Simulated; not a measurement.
**Computed properties of Mg3ZnTe4 (ordering on rocksalt)**

All numbers come from a plane-wave code. The calculation is non-magnetic, and the structure need not be a phase that has been made.

An ordered 8-atom cell of Mg3ZnTe4 on the rocksalt lattice (Pm-3m), relaxed with r2SCAN. It is cubic, Pm-3m (No. 221); a = 5.902 Å in the conventional setting, 25.70 Å³ an atom. Around Mg lie 6 Te at 2.95 Å; around Te lie 4 Mg at 2.95 Å and 2 Zn at 2.95 Å; around Zn lie 6 Te at 2.95 Å; around Te lie 6 Mg at 2.95 Å.

```yaml
crystal:
  lattice:
    - [5.90194, 0.00000, 0.00000]
    - [0.00000, 5.90194, 0.00000]
    - [0.00000, 0.00000, 5.90194]
  atoms:
    - { symbol: Mg, position: [0.50000, 0.00000, 0.00000] }
    - { symbol: Te, position: [0.00000, 0.50000, 0.50000] }
    - { symbol: Mg, position: [0.00000, 0.50000, 0.00000] }
    - { symbol: Te, position: [0.50000, 0.00000, 0.50000] }
    - { symbol: Mg, position: [0.00000, 0.00000, 0.50000] }
    - { symbol: Te, position: [0.50000, 0.50000, 0.00000] }
    - { symbol: Zn, position: [0.50000, 0.50000, 0.50000] }
    - { symbol: Te, position: [0.00000, 0.00000, 0.00000] }
```

Relaxed lattice by functional, symmetry kept:
```csv
functional,k mesh,a (Å),volume (Å³/atom)
PBE,4×4×4,5.932,26.09
r2SCAN,4×4×4,5.902,25.70
```

Band edges at fixed r2SCAN geometry:

| level | k mesh | gap (eV) | kind | edges | least direct gap (eV) |
| --- | --- | --- | --- | --- | --- |
| PBE | 4×4×4 | none (overlap 0.22) | – | – | – |
| PBE+SOC | 4×4×4 | none (overlap 0.16) | – | – | – |
| r2SCAN | 4×4×4 | none (overlap 0.19) | – | – | – |

All runs use a smearing of 0.02 eV.
Wave cutoffs: 420 eV, 500 eV (r2SCAN).
Points off the special ones are mesh points or PBE's searched band edges, reused at the other levels.

With r2SCAN the bands overlap by 0.19 eV (counted from 1, band 53 peaks at R and band 54 bottoms out at Γ–X (0.30 of the way from Γ)): no gap. PBE+SOC gives no gap: the lowest nominally empty band dips 0.16 eV below the top of the last filled one (its bottom at Γ–X (0.30 of the way from Γ), the top at Γ), so the cell is a metal or semimetal at this level.

No level opens a gap, but no hybrid is among them, and semilocal functionals can close a real gap.

Only the levels marked +SOC include spin-orbit coupling.

Cost: 5 timed runs behind this (inputs of 8 atoms) took 7.1 to 23 s of wall time each (median 9 s), on 2 threads of AMD EPYC 7R13 (Zen 3), plus one NVIDIA H100 GPU for one of the runs. Among them: r2SCAN single point, 7.4 s on 2 threads; PBE band structure, 9 s on 2 threads; PBE relaxation, 12 s on 2 threads; r2SCAN relaxation, 23 s on 2 threads. Launch command of the longest: `dft run input.yaml --threads 2 --pin off --max-ram 20275MiB --backend cpu --events-out ev --progress --plain --runs-dir out`. The times give a sense of scale, and aren't a controlled comparison. The hosts were shared with other jobs. The program was a development build.
